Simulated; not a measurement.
Level of theory: DFT PBE, scalar-relativistic, plane waves, PAW. Cutoff 420 eV, Γ-centred meshes of about 0.25 Å⁻¹ or finer for metals and 0.3 Å⁻¹ for insulators (2π included), Gaussian smearing. No spin polarisation.

Structures of Be3AgRh4, relaxed with PBE:

A. Space group Im-3m (No. 229), cubic, a = 5.828 Å. Be is surrounded by 8 Rh at 2.52 Å, 2 Ag at 2.91 Å and 4 Be at 2.91 Å; Ag has 8 Rh at 2.52 Å and 6 Be at 2.91 Å; Rh has 2 Ag at 2.52 Å, 6 Be at 2.52 Å and 6 Rh at 2.91 Å.

B. Space group P-3m1 (No. 164), trigonal, a = 2.760 Å, c = 15.075 Å. Around Be on a site of symmetry -3m lie 6 Rh at 2.34 Å and 6 Be at 2.76 Å; Be on a site of symmetry 3m has 6 Rh at 2.31–2.36 Å and 6 Be at 2.76 Å; Ag is surrounded by 6 Ag at 2.76 Å and 6 Rh at 2.89 Å; around Rh on its first site lie 3 Be at 2.31 Å, 6 Rh at 2.76 Å and 3 Ag at 2.89 Å; 1 more site not described.

With PBE the energies per atom relative to A are: B −115 meV.

Problem. What do the differences become with r2SCAN (500 eV) at these PBE geometries?

Solution. The order stays B < A.

| cell | group | coarse PBE screen (meV/atom, to 10) | PBE, fine mesh (meV/atom) | r2SCAN at the PBE cell (meV/atom) | r2SCAN pressure (GPa) | gap PBE (eV) | gap r2SCAN (eV) |
| --- | --- | --- | --- | --- | --- | --- | --- |
| A | Im-3m | 0 | 0 | 0 | -4.1 | 0.00 | 0.00 |
| B | P-3m1 | -100 | -115 | -110 | -3.8 | 0.00 | 0.00 |

Energies count from A, gaps are read on the mesh, and pressure is positive in compression.

A magnetic state wasn't ruled out in cells without spin, among them P-3m1. Trial moments fell under 0.15 μB along the way in Im-3m; another start might hold them. Cells relaxed within their symmetry can be saddle points.

Wall time of the runs with 8 atoms in the input, where recorded: PBE single point (2 runs), 9.3 to 9.9 s each; r2SCAN single point (2 runs), 16 to 23 s each; PBE cell relaxation (2 runs), 35 to 68 s each. They ran on one thread of Intel Xeon Platinum 8488C (Sapphire Rapids). Launch command: `dft run input.yaml --threads 1 --pin off --max-ram 2560MiB --backend cpu --events-out ev --progress --plain --runs-dir out`. This isn't a like-for-like benchmark. The hosts were shared, and the program was a development build.
